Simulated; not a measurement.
# LuBi (NiAs type): other levels of theory at one geometry

The task here is to estimate one member of a computed series from the others.

Computed with an electronic-structure code (DFT at several levels, plane waves, PAW, unless a step's input says otherwise).

1 further run of the same task is left out (it didn't finish). Runs told in other sessions of the task aren't counted.

### The starting structure

The structure is hexagonal, space group P6_3/mmc (No. 194). The conventional cell has a = 4.412 Å, b = 4.412 Å, c = 7.358 Å, α = 90.00°, β = 90.00°, γ = 120.00°. Lu (site symmetry -3m) is surrounded by 6 Bi at 3.14 Å. Around Bi (site symmetry -6m2) lie 6 Lu at 3.14 Å.

Coordinates:

```xyz
4
Lattice="4.4121 0.0000 0.0000 -2.2060 3.8210 0.0000 0.0000 0.0000 7.3585" Properties=species:S:1:pos:R:3 pbc="T T T"
Lu    0.0000    0.0000    0.0000
Lu    0.0000    0.0000    3.6792
Bi    0.0000    2.5473    1.8396
Bi    2.2060    1.2737    5.5189
```

An earlier run at PBE left this cell at 31.013 Å³/atom and 0.01 GPa (8×8×6 mesh), metallic.

Levels to run: PBE+SOC; r²SCAN; PBEsol; LDA. Hardware: 2 threads of Arm Neoverse V2, shared host.

The first run:

Contents of input.yaml:

```yaml
crystal:
  lattice:
    - [4.4120859392, 0.0, 0.0]
    - [-2.2060429696, 3.820978507, 0.0]
    - [0.0, 0.0, 7.3584923382]
  atoms:
    - { symbol: Lu, position: [0.0, 0.0, 0.0] }
    - { symbol: Lu, position: [0.0, 0.0, 0.5] }
    - { symbol: Bi, position: [0.3333333333, 0.6666666667, 0.25] }
    - { symbol: Bi, position: [0.6666666667, 0.3333333333, 0.75] }
basis:
  ecutwfc: 420
  ecutrho_ratio: 4
kpoints:
  mp_grid: { grid: [8, 8, 6] }
hamiltonian:
  xc: pbe
scf:
  occupations: { method: gaussian, width: 0.05 }
output:
  forces: true
  stress: true
  eigenvalues: true
  populations: true
  hubbard: { sites: [{ species: Lu, l: f }] }
  dos: { projected: true, de: 0.02 }
  write_density: true
  write_potential: true
  elf: true
  volumetric_format: npy
magnetization:
  noncollinear: true
  spin_orbit: true
```

The run is started by

```
> dft run input.yaml --threads 2 --pin off --max-ram 2662MiB --backend cpu --events-out ev --progress --plain --runs-dir out
```

Steps of the session up to this table: PBE+SOC; r²SCAN; PBEsol; LDA.

One of the session's tables, all rows but one given; the rest of the session is left out.

| level | pressure (GPa) |
| --- | --- |
| PBE | 0.0 |
| LDA | -4.6 |
| PBEsol | -2.7 |
| PBE+SOC | -0.3 |
| r²SCAN | ? |

Estimate the missing values for r²SCAN.

The run gave: pressure (GPa): -1.0. In the column «pressure (GPa)» it lies between PBEsol (-2.7) and PBE+SOC (-0.3).

The pressure runs from -4.6 GPa (LDA) to 0.0 GPa (PBE); a negative pressure means that level wants a smaller cell, a positive one a larger cell. Total energies of different levels have different zeros and can't be compared.

Wall-clock times with 4 atoms in the input: PBEsol single point, 9.4 s; LDA single point, 9.9 s; r2SCAN single point, 19 s; PBE single point, 56 s; PBE single point with spin-orbit coupling, 97 s. They ran on 2 threads of Arm Neoverse V2. This isn't a like-for-like benchmark. The machines were shared, and the program was a development build.
